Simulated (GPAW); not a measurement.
## Hf: relaxation of cell and atoms with revPBE+D3(BJ)+ATM

The system is Hf.

```
CELL_PARAMETERS angstrom
2.91381 0.00000 0.00000
0.00000 2.91381 0.00000
0.00000 0.00000 2.91381
ATOMIC_POSITIONS crystal
Hf 0.50000 0.50000 0.50000
```

The cell was built by a generator and needn't be a form met in nature.

```yaml
Program: GPAW 26.7.0
Task: relaxation of cell and atoms
Functional: revPBE
Dispersion: D3(BJ)+ATM
Potentials_or_basis: the program's PAW data sets (release 1.2.1) made for this functional
Cutoff: 600 eV
Basis: pw
k_mesh: 9 × 9 × 9
Occupations: fermi-dirac, width 0.05 eV
Spin: no spin polarisation
Maxiter: 150
Optimizer: BFGS
Fmax: 0.02 eV/Å
Max_steps: 60
Convergence: density=1e-05 forces=0.0001
```

```json
{
  "Relaxed volume": "24.07 Å³/atom",
  "Relaxed cell": "a = 2.887 Å, b = 2.887 Å, c = 2.887 Å, α = 90.00°, β = 90.00°, γ = 90.00°",
  "Space group after relaxing (to 0.05 Å)": "Pm-3m (No. 221)",
  "Energy gained by relaxing": "4.2 meV/atom",
  "Ionic steps": "3",
  "Pressure after relaxing": "0.0 GPa",
  "Band gap on the k mesh": "none (metal or under the smearing width)",
  "Dispersion energy per atom": "-0.696 eV"
}
```

The path:
| step | energy change (eV) | largest force (eV/Å) | pressure (GPa) | volume (Å³) |
| --- | --- | --- | --- | --- |
| 1 | 0.0000 | 0.0000 | -2.01 | 24.74 |
| 2 | -0.0031 | 0.0000 | -1.04 | 24.41 |
| 3 | -0.0042 | 0.0000 | 0.01 | 24.07 |

Final structure:
```cif
data_structure
_symmetry_space_group_name_H-M 'P 1'
_symmetry_Int_Tables_number 1
_cell_length_a 2.8874
_cell_length_b 2.8874
_cell_length_c 2.8874
_cell_angle_alpha 90.000
_cell_angle_beta 90.000
_cell_angle_gamma 90.000
_cell_volume 24.07
loop_
_atom_site_label
_atom_site_type_symbol
_atom_site_fract_x
_atom_site_fract_y
_atom_site_fract_z
_atom_site_occupancy
Hf1 Hf 0.50000 0.50000 0.50000 1
```

Levels at points of the mesh, in eV from the Fermi level:
```
           k point  band 3  band 4  band 5  band 6  band 7  band 8  band 9  band 10
(0.00, 0.00, 0.00)  -29.89  -29.89   -6.48   -1.39   -1.39    6.71    6.71     6.71
```

It took 19 s on 1 thread of Arm Neoverse V2, on a shared host, peak memory 0.16 GiB.

Caveat: the real-space grid changes only in steps as the cell moves; pairwise dispersion overbinds metals, which lowers pressure and volume. Spin-orbit coupling is left out, which matters for the levels of Hf.
